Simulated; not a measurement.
Here is a calculation.

Contents of input.yaml:

```yaml
crystal:
  lattice:
    - [4.49025951, 0.0, 0.0]
    - [-2.24512975, 3.8886788, 0.0]
    - [0.0, 0.0, 2.7588116]
  atoms:
    - { symbol: Mg, position: [0.0, 0.0, 0.0] }
    - { symbol: Se, position: [0.66666667, 0.33333333, 0.5] }
hamiltonian:
  xc: pbe
  pseudopotentials: { kind: paw }
kpoints:
  mp_grid: { grid: [7, 7, 10] }
scf:
  occupations: { method: gaussian, width: 0.022 }
output:
  forces: true
  stress: true
  eigenvalues: true
```

Potentials or basis: built-in PAW.

Command:

```bash
$ dft run input.yaml --threads 2 --pin off --max-ram 5632MiB --backend cpu --events-out ev --progress --plain --runs-dir out
```

Q: What does it give for the band gap on the k mesh?

A: None (metal or under the smearing width).

Q: Predict the pressure.

A: 2.7 GPa.

Stress tensor (GPa, compression positive):
```
-1.84  0.00  0.00
 0.00 -1.84  0.00
 0.00  0.00 11.85
```

Cost: the PBE single point behind this (2 atoms in its input) needed 2.2 s of wall time on 2 threads of Arm Neoverse V1, with a peak memory of 0.33 GiB. The host was shared, so the time is rough. The program was a development build.
